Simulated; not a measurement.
A trial cell of HfCl₆, before relaxation:

```yaml
crystal:
  lattice:
    - [8.00000, 0.00000, 0.00000]
    - [0.00000, 7.40000, 0.00000]
    - [0.00000, 0.00000, 6.20000]
  atoms:
    - { symbol: Hf, position: [0.00000, 0.86500, 0.75000] }
    - { symbol: Hf, position: [0.00000, 0.13500, 0.25000] }
    - { symbol: Cl, position: [0.50000, 0.25000, 0.25000] }
    - { symbol: Cl, position: [0.50000, 0.52000, 0.25000] }
    - { symbol: Cl, position: [0.50000, 0.75000, 0.75000] }
    - { symbol: Cl, position: [0.50000, 0.48000, 0.75000] }
    - { symbol: Cl, position: [0.83000, 0.64000, 0.59500] }
    - { symbol: Cl, position: [0.17000, 0.64000, 0.90500] }
    - { symbol: Cl, position: [0.82000, 0.87200, 0.08000] }
    - { symbol: Cl, position: [0.18000, 0.87200, 0.42000] }
    - { symbol: Cl, position: [0.17000, 0.36000, 0.40500] }
    - { symbol: Cl, position: [0.83000, 0.36000, 0.09500] }
    - { symbol: Cl, position: [0.18000, 0.12800, 0.92000] }
    - { symbol: Cl, position: [0.82000, 0.12800, 0.58000] }
```

These are results of DFT PBE, scalar-relativistic, plane waves, PAW, not measurements. Cutoff 420 eV, Gaussian smearing, Γ-centred meshes. Cell and atoms relax first on a coarse mesh, the cell is then made exact in the group found at 0.06 to 0.08 Å, and last on a converged mesh; the steps can't lower the symmetry of their start. No spin polarisation.

A guess keeps its type if space group and coordination stay and the shape of the cell changes little (axis ratios within about 15 %, angles within 6°); the volume may change.

**Question.** Does this structure survive the relaxation?

**Answer.** It doesn't keep its type. The symmetry stays P2/c (No. 13). The volume per atom grows by 55.8 %, from 26.2 to 40.8 Å³. The shortest distance stays 2.00 Å (Cl–Cl). Counting neighbours within 15 % of an atom's shortest distance, the start has Cl 1/2, Hf 6 and the end Cl 1/2, Hf 6. In detail, at the end Hf is surrounded by 2 Cl at 2.32 Å, 2 Cl at 2.51 Å and 2 Cl at 2.66 Å; Cl on a site of symmetry 2 is surrounded by 1 Cl at 2.00 Å; around Cl on a second site of symmetry 2 lies 1 Cl at 2.00 Å; 2 more sites not described.

```cif
data_structure
_symmetry_space_group_name_H-M 'P 1'
_symmetry_Int_Tables_number 1
_cell_length_a 11.0274
_cell_length_b 8.0744
_cell_length_c 6.5577
_cell_angle_alpha 90.000
_cell_angle_beta 101.648
_cell_angle_gamma 90.000
_cell_volume 571.87
loop_
_atom_site_label
_atom_site_type_symbol
_atom_site_fract_x
_atom_site_fract_y
_atom_site_fract_z
_atom_site_occupancy
Hf1 Hf 0.00000 0.85496 0.75000 1
Hf2 Hf 0.00000 0.14504 0.25000 1
Cl1 Cl 0.50000 0.27880 0.25000 1
Cl2 Cl 0.50000 0.52660 0.25000 1
Cl3 Cl 0.50000 0.72120 0.75000 1
Cl4 Cl 0.50000 0.47340 0.75000 1
Cl5 Cl 0.85458 0.66948 0.57573 1
Cl6 Cl 0.14542 0.66948 0.92427 1
Cl7 Cl 0.87672 0.89916 0.02887 1
Cl8 Cl 0.12328 0.89916 0.47113 1
Cl9 Cl 0.14542 0.33052 0.42427 1
Cl10 Cl 0.85458 0.33052 0.07573 1
Cl11 Cl 0.12328 0.10084 0.97113 1
Cl12 Cl 0.87672 0.10084 0.52887 1
```

The zero of energy is the elements' standard structures at the same level (Cl₂ as a molecule); no fitted shifts are applied.

**Question.** At what energy does it end?

**Answer.** −1.333 eV/atom.

The last run used a 2×4×4 mesh (in the run's order of axes) for its 14-atom cell and Gaussian smearing of 0.02 eV. Weakly bound directions are ill-defined at this level, which has no dispersion term. These runs have no spin–orbit coupling, which can matter for Hf. A later test with randomly moved atoms ended 12 meV/atom lower on a coarse mesh, in P1 at a loose tolerance, which is no clear verdict on its stability. Another cell of the same search, in P1, lies 16 meV/atom lower, so this cell isn't the stable form at this level.

In counts of neighbours, a slash parts the counts of unlike sites.

Time and hardware: 3 of the runs behind this (PBE cell relaxation; inputs of 14 atoms) took 18 s to 5 min of wall time each, on 1 to 4 threads of AMD EPYC 9R45 (Zen 5). Launch command of the longest: `dft run input.yaml --threads 1 --pin off --max-ram 2560MiB --backend cpu --events-out ev --progress --plain --runs-dir out`. The hosts were shared, and the program was a development build.
